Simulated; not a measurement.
# ZnGeN2: band edges up the ladder, part 2 of 2

Aim: the gap, band edges and levels at named points of ZnGeN2.

unnamed code; DFT PBEsol, scalar-relativistic, plane waves, PAW. The steps go on from the part before. Steps at another level of theory say so in their titles or inputs.

## 4. The run at HSE06

File input.yaml:

```yaml
crystal:
  lattice:
    - [5.4453429794, 0.0, 0.0]
    - [0.0, 6.4093405706, 0.0]
    - [0.0, 0.0, 5.1870376148]
  atoms:
    - { symbol: Zn, position: [0.5840163334, 0.8753609348, 1.0071603594] }
    - { symbol: Zn, position: [0.9159836666, 0.3753609348, 0.5071603594] }
    - { symbol: Zn, position: [0.4159836666, 0.1246390652, 0.5071603594] }
    - { symbol: Zn, position: [0.0840163334, 0.6246390652, 1.0071603594] }
    - { symbol: Ge, position: [0.0772865908, 0.1254632383, 0.0074447392] }
    - { symbol: Ge, position: [0.9227134092, 0.8745367617, 0.5074447392] }
    - { symbol: Ge, position: [0.4227134092, 0.6254632383, 0.5074447392] }
    - { symbol: Ge, position: [0.5772865908, 0.3745367617, 0.0074447392] }
    - { symbol: "N", position: [0.596674334, 0.861041829, 0.3980623738] }
    - { symbol: "N", position: [0.403325666, 0.138958171, 0.8980623738] }
    - { symbol: "N", position: [0.903325666, 0.361041829, 0.8980623738] }
    - { symbol: "N", position: [0.096674334, 0.638958171, 0.3980623738] }
    - { symbol: "N", position: [0.5672351364, 0.3886278165, 0.3673325276] }
    - { symbol: "N", position: [0.0672351364, 0.1113721835, 0.3673325276] }
    - { symbol: "N", position: [0.9327648636, 0.8886278165, 0.8673325276] }
    - { symbol: "N", position: [0.4327648636, 0.6113721835, 0.8673325276] }
basis:
  ecutwfc: 420
kpoints:
  mp_grid: { grid: [4, 2, 4] }
  band_path:
    path:
      - [0.0, 0.0, 0.0]
      - [0.5, 0.0, 0.0]
      - [0.5, 0.5, 0.0]
      - [0.0, 0.5, 0.0]
      - [0.0, 0.0, 0.5]
      - [0.5, 0.0, 0.5]
      - [0.5, 0.5, 0.5]
      - [0.0, 0.5, 0.5]
    npoints: 1
hamiltonian:
  xc: hse06
scf:
  occupations: { method: fixed }
  n_extra_bands: 11
output:
  eigenvalues: true
```

Started as:

```console
dft run input.yaml --threads 8 --pin off --max-ram 22528MiB --backend cpu --events-out ev --progress --plain --runs-dir out
```

The log of the run:

```text
Warning: RAYON_NUM_THREADS=8 ignored (pool sized by the plan → 8); use --threads N
scf.n_extra_bands = 11 over 72 filled bands (N_el = 144.0): the run solves 83 bands
Engine: dft, x86_64-unknown-linux-gnu
Pseudopotentials: kind: paw
Pseudopotential: Zn, paw, valence charge 12, recommended cutoff 420 eV (normal), Zn.paw
Pseudopotential: Ge, paw, valence charge 14, recommended cutoff 420 eV (normal), Ge.paw
Pseudopotential: N, paw, valence charge 5, recommended cutoff 420 eV (normal), N.paw
Functional definition: HSE06
  parameter a = 0.25
  parameter omega = 0.11/bohr
  exchange = pbe_x - a*pbe_x_sr(omega) + a*exact_x_sr(omega)
  correlation = pbe_c
davidson cushion auto → on  (no smearing: the cushion is to keep the highest requested band from converging to the state above it; pin scf.eigensolver.cushion to override)
Crystal: 16 atoms, lattice volume = 181.033 Å³
Basis set: ecut = 420 eV, 3555 PW (Γ)
Bands: 83, of which v1, the nominal top of the filled ones, is band 72 counted from 1 (71 counted from 0)
Symmetry: 4 space group operations
Space group: Pna21 (ITA 33), of the structure as read, at distance tolerance 5.7e-5 Å
k-points: 18 of 32 (time reversal used)
Non-local potential: Zn, projectors of the file, l = 0: 2, l = 1: 2, l = 2: 3, l = 3: 1
Non-local potential: Ge, projectors of the file, l = 0: 2, l = 1: 2, l = 2: 3, l = 3: 1
Non-local potential: N, projectors of the file, l = 0: 2, l = 1: 2, l = 2: 1
PAW form: soft (Blöchl's): semilocal exchange-correlation on the pseudo side does not see the compensation charge
PAW frozen core: Zn, regenerated for the run's functional, and the local potential with it (the file was generated under x = pbe(κ = 0.804, μ = 0.2195149727645171), c = pbe(β = 0.06672455060314922))
PAW frozen core: Ge, regenerated for the run's functional, and the local potential with it (the file was generated under x = pbe(κ = 0.804, μ = 0.2195149727645171), c = pbe(β = 0.06672455060314922))
PAW frozen core: N, regenerated for the run's functional, and the local potential with it (the file was generated under x = pbe(κ = 0.804, μ = 0.2195149727645171), c = pbe(β = 0.06672455060314922))
PAW one-centre angular grid: Zn, 590 points (default); XC on 64 Gauss nodes
PAW one-centre angular grid: Ge, 590 points (default); XC on 64 Gauss nodes
PAW one-centre angular grid: N, 110 points (default); XC on 64 Gauss nodes
Initial density: superposition of atomic densities (neutral atoms: chi_scale 0, normalization atom), corrected by the library's trained network
Initial wavefunctions: pseudopotential atomic-orbital guess
Functional: x = pbe(κ = 0.804, μ = 0.2195149727645171), c = pbe(β = 0.06672455060314922), warm-up for x = pbe(κ = 0.804, μ = 0.2195149727645171) + 0.25 (exact − pbe) at short range (hse, ω = 0.20786987370883472 Å⁻¹), c = pbe(β = 0.06672455060314922); HSE06 as pw.x's `hse` composes it (authors' and Libxc's form: `xc: wpbeh`)
SCF iter   1: F=—  HF=-33530.602109 eV  |F-HF|=—  |Δ(HF+E_count)|=         —  Δρ=2.20e-3  dr2=4.10e-3  ethr=1.77e-3  ⟨swp⟩=8.5  Hψ=6861  notcnv=0
preconditioner: auto → none  [insulator: Δε(μ)=1.873 eV  Ē_g=16.578 eV  n_scr=60 (ndim 8)  ℏωp=33.1 eV  f_vac=0.006]
SCF iter   2: F=—  HF=-33530.608278 eV  |F-HF|=—  |Δ(HF+E_count)|=   6.17e-3  Δρ=1.38e-3  dr2=2.02e-3  ethr=2.85e-6  ⟨swp⟩=5.4  Hψ=6106  notcnv=0
iter 3 solved again at ethr=1.09e-7 eV; its pass at ethr=1.40e-6 eV (dr2=1.57e-4 eV) is discarded
SCF iter   3: F=-33530.607941 eV  HF=-33530.607714 eV  |F-HF|=2.27e-4  |Δ(HF+E_count)|=   5.64e-4  Δρ=4.84e-4  dr2=1.56e-4  ethr=1.09e-7  ⟨swp⟩=2.1  Hψ=7505  notcnv=0
SCF 1 stopped early in 3 iterations: F = -33530.607941 eV  dr2 = 1.56e-4
Initial density: handed on by an earlier stage of this run
Initial wavefunctions: those handed on with the density
Functional: x = pbe(κ = 0.804, μ = 0.2195149727645171) + 0.25 (exact − pbe) at short range (hse, ω = 0.20786987370883472 Å⁻¹), c = pbe(β = 0.06672455060314922); HSE06 as pw.x's `hse` composes it (authors' and Libxc's form: `xc: wpbeh`)
Exchange kernel: α = 0.2500, screened, ω = 0.2079 Å⁻¹, Wigner–Seitz truncation, v(0) = 1029.5093 eV·Å³, q-mesh 4×2×4, nearest image of the exchange supercell L = 12.82 Å, pair-density grid 30×36×30, without the augmentation charges, whose exchange is taken in its separable form by FFT convolution over the k-point mesh (sized by the pseudopotential files, 40×45×36 at the most), smooth part of the exact exchange by density-matrix convolution
Frozen-core exchange: fock
SCF iter   1: F=—  HF=-33534.065276 eV  |F-HF|=—  |Δ(HF+E_count)|=         —  Δρ=2.27e-2  dr2=4.72e-1  ethr=1.08e-6  ⟨swp⟩=8.0  Hψ=8969  notcnv=0
preconditioner: auto → none  [insulator: Δε(μ)=3.201 eV  Ē_g=19.618 eV  n_scr=60 (ndim 8)  ℏωp=33.1 eV  f_vac=0.007]
SCF iter   2: F=—  HF=-33533.911676 eV  |F-HF|=—  |Δ(HF+E_count)|=   1.54e-1  Δρ=4.97e-3  dr2=4.05e-2  ethr=1.08e-6  ⟨swp⟩=5.1  Hψ=6960  notcnv=0
SCF iter   3: F=—  HF=-33533.956142 eV  |F-HF|=—  |Δ(HF+E_count)|=   4.45e-2  Δρ=5.41e-3  dr2=2.44e-2  ethr=1.08e-6  ⟨swp⟩=5.0  Hψ=6402  notcnv=0
SCF iter   4: F=—  HF=-33533.952101 eV  |F-HF|=—  |Δ(HF+E_count)|=   4.04e-3  Δρ=2.26e-3  dr2=5.47e-3  ethr=1.08e-6  ⟨swp⟩=4.0  Hψ=5066  notcnv=0
SCF iter   5: F=—  HF=-33533.951675 eV  |F-HF|=—  |Δ(HF+E_count)|=   4.26e-4  Δρ=5.09e-4  dr2=7.31e-4  ethr=1.08e-6  ⟨swp⟩=3.0  Hψ=4121  notcnv=0
SCF iter   6: F=—  HF=-33533.956753 eV  |F-HF|=—  |Δ(HF+E_count)|=   5.08e-3  Δρ=8.80e-4  dr2=7.14e-4  ethr=2.82e-7  ⟨swp⟩=4.6  Hψ=5316  notcnv=0
SCF iter   7: F=-33533.956342 eV  HF=-33533.956347 eV  |F-HF|=4.72e-6  |Δ(HF+E_count)|=   4.06e-4  Δρ=5.89e-5  dr2=9.91e-6  ethr=2.82e-7  ⟨swp⟩=4.0  Hψ=4666  notcnv=0
SCF 2 stopped early in 7 iterations: F = -33533.956342 eV  dr2 = 9.91e-6
hybrid outer 1: dexx = +8.227e-2 eV, tail = 3.51e-4 eV
Exchange kernel: α = 0.2500, screened, ω = 0.2079 Å⁻¹, Wigner–Seitz truncation, v(0) = 1029.5093 eV·Å³, q-mesh 4×2×4, nearest image of the exchange supercell L = 12.82 Å, pair-density grid 30×36×30, without the augmentation charges, whose exchange is taken in its separable form by FFT convolution over the k-point mesh (sized by the pseudopotential files, 40×45×36 at the most), smooth part of the exact exchange by density-matrix convolution
Frozen-core exchange: fock
SCF iter   1: F=—  HF=-33533.953817 eV  |F-HF|=—  |Δ(HF+E_count)|=         —  Δρ=1.10e-4  dr2=2.18e-5  ethr=1.22e-6  ⟨swp⟩=3.6  Hψ=3500  notcnv=0
preconditioner: auto → none  [insulator: Δε(μ)=3.223 eV  Ē_g=19.417 eV  n_scr=60 (ndim 8)  ℏωp=33.1 eV  f_vac=0.010]
iter 2 solved again at ethr=4.73e-10 eV; its pass at ethr=1.43e-8 eV (dr2=6.81e-7 eV) is discarded
SCF iter   2: F=—  HF=-33533.953820 eV  |F-HF|=—  |Δ(HF+E_count)|=   2.96e-6  Δρ=2.41e-5  dr2=1.30e-6  ethr=4.73e-10  ⟨swp⟩=2.5  Hψ=8829  notcnv=0
SCF iter   3: F=—  HF=-33533.953824 eV  |F-HF|=—  |Δ(HF+E_count)|=   4.27e-6  Δρ=2.17e-5  dr2=7.26e-7  ethr=4.73e-10  ⟨swp⟩=5.5  Hψ=5111  notcnv=0
SCF iter   4: F=—  HF=-33533.953824 eV  |F-HF|=—  |Δ(HF+E_count)|=   1.76e-7  Δρ=6.60e-6  dr2=1.05e-7  ethr=4.64e-10  ⟨swp⟩=3.0  Hψ=4158  notcnv=0
SCF iter   5: F=-33533.953824 eV  HF=-33533.953824 eV  |F-HF|=2.15e-8  |Δ(HF+E_count)|=   4.38e-7  Δρ=4.49e-6  dr2=2.67e-8  ethr=3.11e-11  ⟨swp⟩=6.2  Hψ=4562  notcnv=0  defer=7
SCF 3 converged in 5 iterations: F = -33533.953824 eV  dr2 = 2.67e-8
hybrid outer 2: dexx = +5.003e-6 eV, tail = 1.85e-7 eV, Δε = 4.05e-3 eV (about 1.29e-4 eV left of the loop's levels)
the search or the solves at the SCF's close seem to have found levels that the self-consistency loop had missed (the run counts 1). By its estimate they hold under 1e-12 electrons; where the run keeps them, the occupations were computed again with them
NSCF: frozen V_eff on 8 k-points
hybrid SCF converged: 2 outer / 12 inner (+3 warm-up), last move |dexx| = 5.00e-6 eV, tail = 1.85e-7 eV
Stability not checked: this state was not tested for a lower state beside it, because the functional holds exact exchange (a hybrid, or Hartree-Fock), whose exchange loop this test does not read (fock_operator; see scf.lower_state_search)
Free energy (F): -33533.953824 eV
Frozen-core exchange: fock
Harris-Foulkes:  -33533.953824 eV  (|F-HF|=2.15e-8)
Internal energy: -33533.953824 eV  (E = F + TS)
E sigma→0 (E₀):  -33533.953824 eV
Fermi energy:    8.973163 eV
--- Per-component energies (eV) ---
  E_band       = -462.601194
  E_kinetic    = 2020.888714
  E_local      = -16674.470107  (includes V_loc(G=0)·N_el)
  E_nonlocal   = 4536.098641
  E_hartree    = 7072.356583
  E_xc         = -1065.493221
  E_vxc        = -862.461686  (∫ρ·V_xc dr)
  E_exx        = -496.252358  (= α·E_x^exact, valence–valence)
  E_paw        = -16219.317588  (= ΣΔE_a)
  E_vpaw       = -2634.860039  (= ΣTr[D̂ρ^β])
  E_aug_tail   = 0.000223  (compensation charges beyond the density's cutoff)
  E_ewald      = -12708.688709
  E_core_change = 0.923999  (= ΣΔE_core)
  E_smearing   = -0.000000  (= −TS)
  E_closure    = -0.000000  (closes the sum)
  Σ components = -33533.953824   (vs F -33533.953824, Δ=0.00e0)
--- Band table (eV; the first three rows and the last of 18) ---
  k-point 0: bands = ["-17.7515", "-17.7499", "-17.7415", "-17.7340", "-17.7321", "-17.6992", "-17.6943", "-17.6650", "-17.6634", "-17.6568", "-17.6524", "-17.6477", "-17.5950", "-17.5826", "-17.5809", "-17.5680", "-17.5676", "-17.5675", "-17.5595", "-17.5542", "-9.2804", "-7.5587", "-7.5033", "-6.2333", "-6.2314", "-5.9538", "-5.8155", "-5.8116", "-0.6123", "0.5162", "1.0059", "1.7834", "1.9682", "1.9688", "1.9863", "2.0261", "2.1080", "2.1546", "2.1982", "2.2126", "2.3019", "2.3750", "2.3875", "2.4270", "2.4597", "2.4641", "2.5081", "2.5407", "2.6140", "2.6423", "2.7672", "3.0874", "3.3973", "3.8221", "3.9716", "4.0987", "4.4506", "4.7283", "5.4865", "5.5311", "5.6182", "6.4033", "6.8193", "6.8965", "6.9030", "7.0225", "8.1227", "8.1803", "8.3161", "8.8832", "8.9109", "8.9732", "12.1965", "14.7497", "15.3864", "15.8087", "16.0148", "16.1084", "16.1286", "17.0849", "17.2103", "18.0637", "18.3944"]
  k-point 1: bands = ["-17.7485", "-17.7452", "-17.7424", "-17.7343", "-17.7316", "-17.7044", "-17.6936", "-17.6684", "-17.6607", "-17.6564", "-17.6534", "-17.6494", "-17.5904", "-17.5795", "-17.5790", "-17.5712", "-17.5694", "-17.5669", "-17.5614", "-17.5558", "-9.0453", "-7.7384", "-7.3520", "-6.3156", "-6.1692", "-6.1358", "-5.9680", "-5.9211", "-0.5289", "0.5973", "0.7959", "1.5589", "1.8388", "1.8868", "1.9014", "1.9786", "2.1129", "2.1222", "2.1396", "2.1945", "2.3130", "2.3214", "2.3676", "2.4010", "2.4821", "2.5353", "2.5513", "2.5982", "2.6577", "2.8717", "2.9710", "3.0842", "3.4512", "3.7392", "3.9097", "4.4125", "4.7201", "4.9208", "5.0769", "5.6901", "6.3772", "6.5607", "6.8129", "6.9654", "7.3082", "7.4989", "7.6829", "7.8819", "8.3250", "8.3759", "8.7507", "8.8341", "13.3399", "14.4692", "14.7534", "15.3627", "16.2468", "16.3654", "16.4708", "16.5214", "17.8695", "17.9338", "18.1231"]
  k-point 2: bands = ["-17.7453", "-17.7453", "-17.7357", "-17.7357", "-17.7234", "-17.7234", "-17.6808", "-17.6808", "-17.6551", "-17.6551", "-17.6541", "-17.6541", "-17.5803", "-17.5803", "-17.5741", "-17.5741", "-17.5720", "-17.5720", "-17.5597", "-17.5597", "-8.4198", "-8.4198", "-6.7967", "-6.7967", "-6.1773", "-6.1773", "-6.0466", "-6.0466", "-0.0999", "-0.0999", "1.1035", "1.1035", "1.8173", "1.8173", "1.8584", "1.8584", "2.0937", "2.0937", "2.1802", "2.1802", "2.2511", "2.2511", "2.4328", "2.4328", "2.5044", "2.5044", "2.6062", "2.6062", "2.7604", "2.7604", "3.1399", "3.1399", "3.6958", "3.6958", "4.6933", "4.6933", "5.1911", "5.1911", "5.1952", "5.1952", "6.2256", "6.2256", "6.8137", "6.8137", "7.5523", "7.5523", "7.9505", "7.9505", "8.4624", "8.4624", "8.5444", "8.5444", "14.4846", "14.4846", "14.6729", "14.6729", "16.0560", "16.0560", "16.2521", "16.2521", "17.9992", "17.9992", "18.2672"]
  k-point 17: bands = ["-17.7493", "-17.7493", "-17.7416", "-17.7416", "-17.7020", "-17.7020", "-17.7002", "-17.7002", "-17.6567", "-17.6567", "-17.6435", "-17.6435", "-17.5844", "-17.5844", "-17.5799", "-17.5799", "-17.5621", "-17.5621", "-17.5599", "-17.5599", "-7.6089", "-7.6089", "-7.5804", "-7.5804", "-6.3109", "-6.3109", "-6.2919", "-6.2919", "0.4676", "0.4676", "0.8403", "0.8403", "1.7691", "1.7691", "1.8795", "1.8795", "2.1223", "2.1223", "2.1226", "2.1226", "2.3697", "2.3697", "2.4720", "2.4720", "2.4733", "2.4733", "2.6055", "2.6055", "3.1545", "3.1545", "3.3040", "3.3040", "4.2155", "4.2155", "4.2243", "4.2243", "5.5738", "5.5738", "5.7673", "5.7673", "6.3976", "6.3976", "6.3999", "6.3999", "7.0411", "7.0411", "7.4731", "7.4731", "7.8825", "7.8825", "8.0218", "8.0218", "15.2794", "15.2794", "15.5409", "15.5409", "15.8432", "15.8432", "16.0153", "16.0153", "17.7063", "17.7063", "17.7584"]
```

Run time: 5.2 min. Hardware: 8 threads of AMD EPYC (Zen 3), shared host; peak memory 4.8 GiB.

Levels at named points, in eV from the top of the last band filled by count:

| point | band 70 | band 71 | band 72 | band 73 | band 74 | band 75 |
| --- | --- | --- | --- | --- | --- | --- |
| Γ | -0.09 | -0.06 | 0.00 | 3.22 | 5.78 | 6.41 |
| X | -0.61 | -0.34 | -0.34 | 5.60 | 5.60 | 6.19 |
| S | -0.87 | -0.83 | -0.83 | 6.35 | 6.35 | 6.68 |
| Y | -0.69 | -0.46 | -0.46 | 5.33 | 5.33 | 6.45 |
| Z | -0.51 | -0.43 | -0.43 | 5.51 | 5.51 | 5.70 |
| U | -0.89 | -0.89 | -0.89 | 5.66 | 5.66 | 5.66 |
| R | -1.09 | -0.95 | -0.95 | 6.31 | 6.31 | 6.57 |
| T | -1.06 | -0.64 | -0.64 | 6.42 | 6.42 | 6.74 |

## 5. All levels side by side

| level | k mesh | gap (eV) | least direct gap (eV) | top at | bottom at | CPU time (s) |
| --- | --- | --- | --- | --- | --- | --- |
| PBEsol on the hybrid's mesh | 4×2×4 | 1.81 | 1.81 | Γ | Γ | 66 |
| HSE06 | 4×2×4 | 3.22 | 3.22 | Γ | Γ | 1800 |

Gaps are by band count over the mesh and the named points; a gap of 0 means that the bands overlap or touch.

## 6. Outcome

The summary covers parts 1 to 2.

| quantity | value |
| --- | --- |
| gap, HSE06 | 3.22 eV, direct |

**Reading.** At HSE06 the gap is 3.22 eV, from Γ to Γ.
